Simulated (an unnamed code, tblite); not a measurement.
TiSO: GFN1-xTB, run from Python

These are simulated results from tblite 0.8.0, not measurements. The cell was built from a prototype and was relaxed with r2SCAN in plane waves (unnamed code). It may be hypothetical. It is a single sheet, repeated along a and b, with vacuum along c. All runs are without spin polarisation.

The sheet's in-plane cell has a = 3.085 Å, b = 3.085 Å (γ = 120.0°), and its outermost atoms lie 2.58 Å apart along the normal. Ti has 3 O at 2.00 Å and 3 S at 2.45 Å; O has 3 Ti at 2.00 Å and 1 S at 2.58 Å; S has 3 Ti at 2.45 Å and 1 O at 2.58 Å.

tblite solves periodic systems at the zone centre alone, so the script builds a cluster of 4×4×1 conventional cells (48 atoms), which folds in a coarse mesh of k points.

run.py reads:

```python
import json
from ase import Atoms
from ase.build import make_supercell
from ase.units import Bohr, GPa, Hartree
from tblite.interface import Calculator

atoms = Atoms(['Ti', 'O', 'S'],
              cell=[[3.084813, -0.0, -0.0], [-1.542406, 2.671526, -0.0], [-0.0, -0.0, 29.963517]],
              scaled_positions=[[0.333333, 0.666667, 0.308973], [0.666667, 0.333333, 0.339107], [0.666667, 0.333333, 0.253016]],
              pbc=True)
cluster = make_supercell(atoms, [[4, 0, 0], [0, 4, 0], [0, 0, 1]])
calc = Calculator('GFN1-xTB', cluster.numbers, cluster.positions / Bohr, lattice=cluster.cell[:] / Bohr, periodic=cluster.pbc)
calc.set('temperature', 0.02 / Hartree)
calc.set('max-iter', 150)
res = calc.singlepoint()
levels = res.get('orbital-energies') * Hartree
nv = round(res.get('orbital-occupations').sum() / 2)
cells = len(cluster) // len(atoms)
out = {'energy_per_cell': res.get('energy') * Hartree / cells, 'homo': levels[nv - 1], 'lumo': levels[nv],
       'stress': (-res.get('virial') * Hartree / cluster.get_volume() / GPa).tolist(), 'charges': res.get('charges')[:len(atoms)].tolist(), 'electrons': 2 * nv / cells}
json.dump(out, open('results.json', 'w'))
for key, value in out.items():
    print(key, value)
```

Command: `python run.py`.

Output:

```
------------------------------------------------------------
  cycle        total energy    energy error   density error
------------------------------------------------------------
      1     -127.2055635036  -1.2723864E+02   1.1352747E+00
      2     -12.73056816827   1.1447500E+02   2.5143968E+00
      3     -146.4096357494  -1.3367907E+02   6.3773511E-01
      4     -151.9316786561  -5.5220429E+00   3.6999591E-01
      5     -151.3509912402   5.8068742E-01   4.6214112E-01
      6     -156.2149316419  -4.8639404E+00   1.2384670E-01
      7     -156.4206950830  -2.0576344E-01   3.0829476E-02
      8     -156.4233308305  -2.6357476E-03   2.5797309E-02
      9     -156.4302737939  -6.9429634E-03   1.9507692E-02
     10     -156.4340257454  -3.7519515E-03   5.4175252E-03
     11     -156.4346905135  -6.6476808E-04   5.2917734E-03
     12     -156.4348823048  -1.9179130E-04   1.4753083E-03
     13     -156.4348867672  -4.4624449E-06   1.5352903E-03
     14     -156.4349213166  -3.4549378E-05   1.2318355E-03
     15     -156.4349691080  -4.7791436E-05   3.6542617E-04
     16     -156.4349731768  -4.0687470E-06   1.3796702E-04
     17     -156.4349739562  -7.7945322E-07   1.6452987E-05
------------------------------------------------------------

energy_per_cell -266.0507790021676
homo -12.419361792691676
lumo -11.82912017827291
stress [[-0.6085182461761187, -6.5258228624240005e-06, 1.2300270858735965e-05], [-6.525822862370279e-06, -0.6085205171634884, -7.898125463467768e-06], [1.2300270858685162e-05, -7.898125463473784e-06, -1.0513370603437273]]
charges [0.6687862627251572, -0.4940358573564334, -0.1748130229939147]
electrons 16.0
```

The cycle table is in hartree for the whole cluster, and the lines after it are in eV (the energy for one cell). The printed stress is in GPa and positive in compression, and the pressure is its mean diagonal, here averaged over the vacuum too.

GFN1-xTB gives a gap of 0.59 eV. On the same cell, plane-wave PBE (unnamed code, 12×12×1 k points and the special points) gives a gap of 0.66 eV and r2SCAN a gap of 0.87 eV; on shared hosts these took about 12 and 28 core-seconds on the 3-atom cell. Semilocal gaps usually lie below measured ones. xTB was fitted to molecules, so gaps, charges and pressures of solids can be far off, and the gap also depends on the size of the cluster.

xTB was fitted mostly to molecules, and a small cluster samples few k points, so gaps, pressures and kinks along a curve can be far from a solid's.
